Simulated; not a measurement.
Level of theory: DFT PBE, scalar-relativistic, plane waves, PAW. All cells share a 420 eV cutoff and Γ-centred k meshes spaced about 0.3 Å⁻¹ or finer (0.25 for metals, 2π included). No spin polarisation.

Temperature and zero-point effects are left out.

Two relaxed structures of GeBi5O:

A.

```
CELL_PARAMETERS angstrom
3.81912 0.00000 0.00000
0.00000 3.81912 0.00000
0.00000 0.00000 26.73956
ATOMIC_POSITIONS crystal
Ge 0.50000 0.00000 0.03642
Ge 0.00000 0.50000 0.96358
Bi 0.50000 0.00000 0.85424
Bi 0.00000 0.50000 0.14576
Bi 0.50000 0.00000 0.21314
Bi 0.00000 0.50000 0.30536
Bi 0.50000 0.00000 0.37873
Bi 0.00000 0.50000 0.46085
Bi 0.00000 0.50000 0.78686
Bi 0.50000 0.00000 0.69464
Bi 0.00000 0.50000 0.62127
Bi 0.50000 0.00000 0.53915
O 0.00000 0.00000 0.00000
O 0.50000 0.50000 0.00000
```

B.

```
CELL_PARAMETERS angstrom
3.42941 0.00000 0.00000
-1.71471 2.96996 0.00000
0.00000 0.00000 19.02288
ATOMIC_POSITIONS crystal
Ge 0.00000 0.00000 0.08494
Bi 0.66667 0.33333 0.88012
Bi 0.33333 0.66667 0.72952
Bi 0.00000 0.00000 0.56651
Bi 0.33333 0.66667 0.25338
Bi 0.66667 0.33333 0.40659
O 0.33333 0.66667 0.04394
```

Question: Which would you expect to be lower, and how large is the difference?

Answer: A is lower, by 111 meV/atom. A has space group P4/nmm (No. 129), 27.9 Å³/atom and no gap on its mesh; B has space group P3m1 (No. 156), 27.7 Å³/atom and no gap. Counting Bi or Ge atoms around O (for each partner element, those within 1.25 times its shortest distance or 1.15 times the sum of covalent radii, where it is the nearest in units of that sum or under 1.3), A has O 4 and B has O 3. In A, Ge has 4 O at 2.14 Å; around Bi on its first site lie 4 Bi at 3.25 Å, 4 Bi at 3.82 Å, 4 Ge at 3.98 Å and 1 Bi at 4.27 Å; O has 4 Ge at 2.14 Å and 4 O at 2.70 Å; 4 more sites not described. In B, Ge has 3 O at 2.13 Å, 6 Ge at 3.43 Å and 3 Bi at 3.77 Å; Bi on its first site is surrounded by 9 Bi at 3.43–3.48 Å and 3 O at 3.69 Å; around O lie 3 Ge at 2.13 Å, 6 O at 3.43 Å, 3 Bi at 3.69 Å and 1 Bi at 3.98 Å; 4 more sites not described. Both come from trial cells of a structure search.

Spin–orbit coupling, which can matter for Bi, is left out. Cells relaxed within their symmetry can be saddle points.

Timing: of two of the runs behind this (PBE cell relaxation; inputs of 7 to 14 atoms), the shorter needed 7.7 min of wall time and the longer 18 min, on one thread of Arm Neoverse V2. Launch command: `dft run input.yaml --threads 1 --pin off --max-ram 2560MiB --backend cpu --events-out ev --progress --plain --runs-dir out`. The hosts were shared, and the program was a development build.
